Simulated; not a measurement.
Theory: DFT PBE, scalar-relativistic, plane waves, PAW. Cutoff 420 eV, Γ-centred meshes of about 0.25 Å⁻¹ or finer for metals and 0.3 Å⁻¹ for insulators (2π included), Gaussian smearing. No spin polarisation.

Temperature and zero-point effects are left out.

Compare these two cells of Be2CdSe3, each relaxed at this level.

A.

```yaml
crystal:
  lattice:
    - [-1.91555, 1.91555, 8.55500]
    - [1.91555, -1.91555, 8.55500]
    - [1.91555, 1.91555, -8.55500]
  atoms:
    - { symbol: Be, position: [0.32333, 0.32333, 0.00000] }
    - { symbol: Be, position: [0.67667, 0.67667, 0.00000] }
    - { symbol: Cd, position: [0.00000, 0.00000, 0.00000] }
    - { symbol: Se, position: [0.25000, 0.75000, 0.50000] }
    - { symbol: Se, position: [0.60576, 0.10576, 0.50000] }
    - { symbol: Se, position: [0.89424, 0.39424, 0.50000] }
```

B.

```yaml
crystal:
  lattice:
    - [-1.91427, 5.81127, 2.79374]
    - [1.91427, -5.81127, 2.79374]
    - [1.91427, 5.81127, -2.79374]
  atoms:
    - { symbol: Be, position: [0.32932, 0.00111, 0.32821] }
    - { symbol: Be, position: [0.67290, 0.00111, 0.67179] }
    - { symbol: Cd, position: [0.00801, 0.00801, 0.00000] }
    - { symbol: Se, position: [0.68189, 0.18189, 0.50000] }
    - { symbol: Se, position: [0.46682, 0.27893, 0.18788] }
    - { symbol: Se, position: [0.09105, 0.27893, 0.81212] }
```

**Question.** Which form is favoured at zero pressure, and by what margin per atom?

**Answer.** B is lower, by 25 meV/atom. A has Be and Cd ordered on zinc blende sites, space group I-4m2 (No. 119), 20.9 Å³/atom and a gap of 1.89 eV on its mesh; B has Be and Cd ordered on zinc blende sites, space group Imm2 (No. 44), 20.7 Å³/atom and a gap of 2.00 eV. In A, Be is surrounded by 4 Se at 2.27–2.29 Å; Cd is surrounded by 4 Se at 2.64 Å; Se on a site of symmetry -4m2 has 4 Be at 2.29 Å; 1 more site not described. In B, around Be lie 4 Se at 2.24–2.29 Å; around Cd lie 4 Se at 2.64–2.66 Å; around Se on a site of symmetry mm2 lie 2 Be at 2.24 Å and 2 Cd at 2.64 Å; 1 more site not described. Both come from trial cells of a structure search, whose lowest cell (Cmc2_1, 20.7 Å³/atom) lies 16 meV/atom below the lower of the two.

Kohn–Sham gaps at this level usually fall short of measured ones. With atoms moved at random, A came back. B had no clear such test and can be a saddle point. Some structure types and database cells were kept out of the candidates from the start, so a known form may be missing.

Run times: 3 of the runs behind this (PBE cell relaxation; inputs of 6 to 12 atoms) took 3.8 to 8.3 min of wall time each, on one thread of Arm Neoverse V1. Launch command: `dft run input.yaml --threads 1 --pin off --max-ram 2560MiB --backend cpu --events-out ev --progress --plain --runs-dir out`. The hosts were shared, and the program was a development build.
